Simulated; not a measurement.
input.yaml

```yaml
crystal:
  lattice:
    - [0.0, 3.0693014334, 3.0693014334]
    - [3.0693014334, 0.0, 3.0693014334]
    - [3.0693014334, 3.0693014334, 0.0]
  atoms:
    - { symbol: Zr, position: [0.125, 0.125, 0.125], spin: 0.443 }
    - { symbol: Zr, position: [0.875, 0.875, 0.875], spin: 0.443 }
hamiltonian:
  xc: pbe
  pseudopotentials:
    kind: paw
    paw:
      Zr: "pseudopotentials/Zr.paw"
basis:
  ecutwfc: 420
  fft_grid_basis: typed
kpoints:
  mp_grid: { grid: [14, 14, 14], shift: [0, 0, 0] }
magnetization:
  spin_polarized: true
scf:
  occupations: { method: fermi_dirac, width: 0.05 }
output:
  stress: true
```

Terminal output

```
Engine: dft, aarch64-unknown-linux-gnu
Pseudopotentials: kind: paw
Pseudopotential: Zr, paw, valence charge 12, recommended cutoff 420 eV (normal) 
Functional definition: PBE
  parameter kappa = 0.804
  parameter beta = 0.06672455060314922
  exchange = pbe_x(kappa = kappa, mu = beta*pi^2/3)
  correlation = pbe_c(beta = beta)
Crystal: 2 atoms, lattice volume = 57.829 Å³
Basis set: ecut = 420 eV, 1139 PW (Γ)
Bands: 17, of which v1, the nominal top of the filled ones, is band 12 counted from 1 (11 counted from 0)
Symmetry: 48 space group operations
Space group: Fd-3m (ITA 227), of the structure as read, at distance tolerance 3.9e-5 Å
Magnetic group: BNS 227.128 (UNI 1630), of the structure as read, at distance tolerance 3.9e-5 Å
k-points: 104 of 2744
Non-local potential: Zr, projectors of the file, l = 0: 3, l = 1: 2, l = 2: 2, l = 3: 2
PAW form: soft (Blöchl's): semilocal exchange-correlation on the pseudo side does not see the compensation charge
PAW one-centre angular grid: Zr, 590 points (default); XC on 64 Gauss nodes
Initial density: superposition of atomic densities (chi_scale 0.1, normalization cell)
Starting moments: Σ|m| = 0.886 μB on 2 of 2 sites
Initial wavefunctions: pseudopotential atomic-orbital guess
Functional: x = pbe(κ = 0.804, μ = 0.2195149727645171), c = pbe(β = 0.06672455060314922)
iter 1 solved again at ethr=7.27e-4 eV; its pass at ethr=3.10e-3 eV (dr2=1.75e-1 eV) is discarded
SCF iter   1: F=—  HF=-8361.833877 eV  |F-HF|=—  |Δ(HF+E_count)|=         —  Δρ=1.06e-2 (↑1.06e-2 ↓1.03e-2)  dr2=1.77e-1  dr2_m=1.50e-2  M=0.471 μB ∫|m|=0.476 μB  β_m=0.30  ethr=7.27e-4  ⟨swp⟩=1.0  Hψ=19926  notcnv=0
Mixer restart at iter 1: flushing history
spin=Collinear: Kerker preconditioning applied to the charge; magnetization (m = ρ↑ − ρ↓) channel mixes plain (no charge-response kernel on spin).
SCF iter   2: F=—  HF=-8362.311212 eV  |F-HF|=—  |Δ(HF+E_count)|=   4.77e-1  Δρ=8.03e-3 (↑8.03e-3 ↓7.78e-3)  dr2=1.39e-1  dr2_m=6.11e-3  M=0.521 μB ∫|m|=0.528 μB  β_m=0.65  ethr=7.27e-4  ⟨swp⟩=1.0  Hψ=3536  notcnv=0
SCF iter   3: F=—  HF=-8362.874054 eV  |F-HF|=—  |Δ(HF+E_count)|=   5.63e-1  Δρ=4.96e-3 (↑4.96e-3 ↓1.96e-3)  dr2=3.68e-2  dr2_m=4.16e-3  M=0.764 μB ∫|m|=0.782 μB  β_m=0.82  ethr=5.78e-4  ⟨swp⟩=2.0  Hψ=5403  notcnv=0
SCF iter   4: F=—  HF=-8362.867677 eV  |F-HF|=—  |Δ(HF+E_count)|=   6.38e-3  Δρ=1.41e-3 (↑1.04e-3 ↓1.41e-3)  dr2=6.34e-4  dr2_m=6.40e-4  M=0.950 μB ∫|m|=0.981 μB  β_m=0.91  ethr=1.53e-4  ⟨swp⟩=2.2  Hψ=5609  notcnv=0
SCF iter   5: F=—  HF=-8362.870241 eV  |F-HF|=—  |Δ(HF+E_count)|=   2.56e-3  Δρ=7.38e-4 (↑7.38e-4 ↓6.60e-4)  dr2=9.11e-5  dr2_m=2.45e-4  M=0.989 μB ∫|m|=1.023 μB  β_m=0.96  ethr=2.64e-6  ⟨swp⟩=2.4  Hψ=6824  notcnv=0
SCF iter   6: F=—  HF=-8362.870683 eV  |F-HF|=—  |Δ(HF+E_count)|=   4.42e-4  Δρ=4.18e-4 (↑4.18e-4 ↓2.06e-4)  dr2=7.94e-5  dr2_m=4.42e-5  M=1.037 μB ∫|m|=1.077 μB  β_m=0.98  ethr=3.80e-7  ⟨swp⟩=2.0  Hψ=6325  notcnv=0
SCF iter   7: F=—  HF=-8362.870808 eV  |F-HF|=—  |Δ(HF+E_count)|=   1.25e-4  Δρ=8.04e-5 (↑8.04e-5 ↓6.45e-5)  dr2=3.87e-6  dr2_m=1.63e-6  M=1.065 μB ∫|m|=1.107 μB  β_m=0.99  ethr=3.31e-7  ⟨swp⟩=2.0  Hψ=5996  notcnv=0
SCF iter   8: F=—  HF=-8362.870817 eV  |F-HF|=—  |Δ(HF+E_count)|=   8.35e-6  Δρ=2.69e-5 (↑2.33e-5 ↓2.69e-5)  dr2=1.36e-7  dr2_m=3.01e-7  M=1.071 μB ∫|m|=1.113 μB  β_m=0.99  ethr=1.61e-8  ⟨swp⟩=2.5  Hψ=6201  notcnv=0
SCF iter   9: F=—  HF=-8362.870817 eV  |F-HF|=—  |Δ(HF+E_count)|=   4.64e-7  Δρ=6.77e-6 (↑6.66e-6 ↓6.77e-6)  dr2=5.86e-9  dr2_m=2.20e-8  M=1.075 μB ∫|m|=1.117 μB  β_m=1.00  ethr=5.65e-10  ⟨swp⟩=2.6  Hψ=6458  notcnv=0
SCF iter  10: F=—  HF=-8362.870817 eV  |F-HF|=—  |Δ(HF+E_count)|=   5.65e-8  Δρ=4.75e-7 (↑4.71e-7 ↓4.75e-7)  dr2=2.42e-10  dr2_m=4.26e-11  M=1.074 μB ∫|m|=1.116 μB  β_m=1.00  ethr=2.44e-11  ⟨swp⟩=2.8  Hψ=6538  notcnv=0
SCF iter  11: F=-8362.870817 eV  HF=-8362.870817 eV  |F-HF|=7.28e-12  |Δ(HF+E_count)|=  5.22e-10  Δρ=6.48e-8 (↑6.48e-8 ↓5.89e-8)  dr2=5.89e-12  dr2_m=5.43e-13  M=1.074 μB ∫|m|=1.116 μB  ethr=1.01e-12  ⟨swp⟩=1.0  Hψ=9915  notcnv=0
SCF 1 converged in 11 iterations: F = -8362.870817 eV  dr2 = 5.89e-12
SCF converged after 11 iterations
Magnetization: 1.0741 μB (12.5371 up, 11.4629 down)
Absolute magnetization: 1.1163 μB (∫|ρ↑−ρ↓|, with the PAW one-centre terms)
Spin contamination: 0.0195 ħ² per cell (⟨S²⟩ above its minimum at these occupations)
Per-site moments (μB) at R_I (Å): [(0.3642839983250968, 1.0964633679435114), (0.3642839983250968, 1.0964633679435114)]
Free energy (F): -8362.870817 eV
Harris-Foulkes:  -8362.870817 eV  (|F-HF|=7.28e-12)
Internal energy: -8362.841996 eV  (E = F + TS)
E sigma→0 (E₀):  -8362.856407 eV
Entropy (-TS):   -0.028821 eV (-14.410 meV/atom)
Fermi energy:    10.233534 eV
--- Per-component energies (eV) ---
  E_band       = -278.093142
  E_kinetic    = 669.734131
  E_local      = -1725.723699  (includes V_loc(G=0)·N_el)
  E_nonlocal   = 168.111194
  E_hartree    = 576.655090
  E_xc         = -321.574970
  E_vxc        = -379.788634  (∫ρ·V_xc dr)
  E_paw        = -5910.445808  (= ΣΔE_a)
  E_vpaw       = -163.736415  (= ΣTr[D̂ρ^β])
  E_aug_tail   = 0.000052  (compensation charges beyond the density's cutoff)
  E_ewald      = -1819.597987
  E_smearing   = -0.028821  (= −TS)
  E_closure    = -0.000000  (closes the sum)
  Σ components = -8362.870817   (vs F -8362.870817, Δ=0.00e0)
--- Stress (GPa, compression-positive) ---
        2.873396       0.000000      -0.000000
       -0.000000       2.873396       0.000000
       -0.000000       0.000000       2.873396
  P = ⅓ Tr σ = 2.8734 GPa (28.734 kbar)
```

Cost: a run of the PBE equation of state behind this (2 atoms in its input) needed 4.5 s of wall time on 2 threads of Arm Neoverse V1, with a peak memory of 0.34 GiB. The command was `dft run input.yaml --threads 2 --pin off --max-ram 6144MiB --backend cpu --events-out ev --progress --plain --runs-dir out`. The host was shared, and the program was a development build.
